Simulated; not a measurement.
Two states of KCrSe

```yaml
crystal:
  lattice:
    - [4.06159, 0.01774, 0.00095]
    - [-2.01543, 3.52312, -0.00069]
    - [0.00216, -0.00056, 9.24882]
  atoms:
    - { symbol: Se, position: [0.32726, 0.65456, 0.24311] }
    - { symbol: Se, position: [0.70715, 0.34695, 0.73927] }
    - { symbol: K, position: [0.01848, 0.01343, 0.00426] }
    - { symbol: K, position: [0.00275, 0.00340, 0.49552] }
    - { symbol: Cr, position: [0.33718, 0.65060, 0.73938] }
    - { symbol: Cr, position: [0.64733, 0.33870, 0.24840] }
```

Single point with PBE0. Cutoff 420 eV, PAW datasets, 5×5×2 Γ-centred k mesh, fermi-dirac filling (width 0.1 eV).

State A: Cr5 up, Cr6 down (collinear spin). State B: Cr5 up, Cr6 up (collinear spin).

Task: Which state is lower, and how do they differ?

Result: State B is lower by 1.2 meV an atom at zero smearing. So small a gap isn't resolved on this mesh where a state is a metal.

```json
{"state": "A", "free energy (meV/atom)": "1.3", "largest moment in a small sphere (μB)": "3.58", "net moment (μB/cell)": "0.04", "gap on mesh (eV)": "semimetal", "pressure (GPa)": "17.2", "largest force (eV/Å)": "2.01"}
{"state": "B", "free energy (meV/atom)": "0.0", "largest moment in a small sphere (μB)": "3.56", "net moment (μB/cell)": "9.73", "gap on mesh (eV)": "metal", "pressure (GPa)": "16.8", "largest force (eV/Å)": "2.11"}
```

Origin: a cell with some sites substituted, so it need not be a known compound. Caveats: the k mesh is coarse if the cell is a metal; atoms or cell far from equilibrium; the exchange threshold is loose for a stress; the SCF threshold is loose for a stress.

Of two timed runs behind this (inputs of 6 atoms), the shorter took 12 min of wall time and the longer 13 min, on 2 threads (processor not recorded). The program was a development build.
